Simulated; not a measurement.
**Ti₂Nb: can entropy hold this alloy together?**

Method: DFT PBE, scalar-relativistic, plane waves, PAW.

Plane waves to 420 eV, a k mesh through Γ of 7×5×5 on the computed 12-atom cell and Gaussian smearing (0.10 eV); no spin polarisation.

Cells of 12 atoms on a hcp lattice, 8 Ti, 4 Nb, each occupation relaxed without symmetry on a coarser mesh and computed once more. α is the first-shell Warren–Cowley parameter of unlike pairs (negative: unlike neighbours in excess, 0: random). ΔH counts from the elements in their standard crystals. 1 further cell, whose relaxation didn't end, left large forces or left the lattice, is left out.

```tsv
cell	α	ΔH (meV/atom)	V (Å³/atom)	rms shift from sites (Å)
1	0.00	48	17.58	0.31
2	0.00	50	17.56	0.30
```

Question: Weigh the mixing energy against the ideal entropy.

Answer: Ideal mixing gives S = −k_B Σ x ln x = 0.637 k_B per atom (5.3 J/(mol K)), worth 55 meV/atom at 1000 K. The cell nearest to random, 1, has ΔH = 48 meV/atom. Against the pure elements it breaks even at T = ΔH/S = 880 K; above that the solution beats the pure elements, but parting into two partly mixed solutions pays up to a higher temperature (2ΔH/k_B, 1.4 times as high, for a regular binary solution at equal shares), and compounds may beat both. ΔH includes the cost of putting the elements on this lattice where they prefer another, and what the coarser relaxation leaves, which can only raise it; vibrational entropy is left out. An error of 8 meV/atom in ΔH, as mesh and relaxation can leave, moves such a temperature by 150 K.

The final mesh leaves forces up to 0.06 eV/Å and stresses up to 0.2 GPa.

Cost: 5 runs of about 19 core-minutes in all (earlier runs that led there not counted), on Arm Neoverse V2 (shared hosts).